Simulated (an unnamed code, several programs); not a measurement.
Energy against volume for an ordered 4-atom cell of KLaSe₂ on the rocksalt lattice (R-3m), at fixed shape and fractional coordinates, computed by several methods (PBE and r2SCAN, where shown, with plane waves in the unnamed code); the cell shown is that of r2SCAN. With free coordinates or axes held, a curve is too stiff, and on another method's shape its minimum isn't the method's own volume. The symmetry is R-3m (No. 166, trigonal); conventional cell a = 4.439 Å, c = 22.816 Å, 32.44 Å³ an atom. K has 6 Se at 3.36 Å; La has 6 Se at 3.03 Å; Se has 3 La at 3.03 Å and 3 K at 3.36 Å. Computed, not measured; no magnetism was allowed, and whether the structure is a known phase isn't checked. Energies count from each curve's lowest point; fits are third-order Birch-Murnaghan.

```xyz
4
Lattice="2.2195 1.2814 7.6053 -2.2195 1.2814 7.6053 0.0000 -2.5628 7.6053" Properties=species:S:1:pos:R:3 pbc="T T T"
K     2.2195    1.2814    7.6053
La    0.0000    0.0000   11.4079
Se    0.0000    0.0000    5.4275
Se    0.0000    0.0000   17.3884
```

r2SCAN, on the shape of its own relaxed cell:
```csv
V (Å³/atom),E (meV/atom)
30.498,18.29
31.471,4.38
32.445,0.00
33.418,3.76
34.391,14.47
```
V₀ = 32.46 Å³ an atom and B₀ = 44 GPa.

PBE, on the shape of its own relaxed cell:
```
V (Å³/atom)  E (meV/atom)
     30.894         17.24
     31.880          4.18
     32.866          0.00
     33.852          3.40
     34.838         13.27
```
V₀ = 32.89 Å³ an atom and B₀ = 41 GPa.

light PBE (260 eV and a coarse mesh), on the shape of the cell shown:
```tsv
V (Å³/atom)	E (meV/atom)
29.849	41.25
31.147	15.92
32.445	0.00
33.742	5.10
35.040	19.94
36.338	44.44
```
The points scatter about the fit by more than 0.3 meV an atom, since at so low a cutoff the number of plane waves jumps with the volume, so no fit is quoted.

Wall times with 4 atoms in the input, where recorded: PBE single point (11 runs), 0.91 to 4.5 s each; r2SCAN single point (5 runs), 8.2 to 9.3 s each. They ran on 2 threads of Arm Neoverse V2. Launch command: `dft run input.yaml --threads 2 --pin off --max-ram 2764MiB --backend cpu --events-out ev --progress --plain --runs-dir out`. The times give a sense of scale, and aren't a controlled comparison. The hosts were shared with other jobs. The unnamed code was a development build.
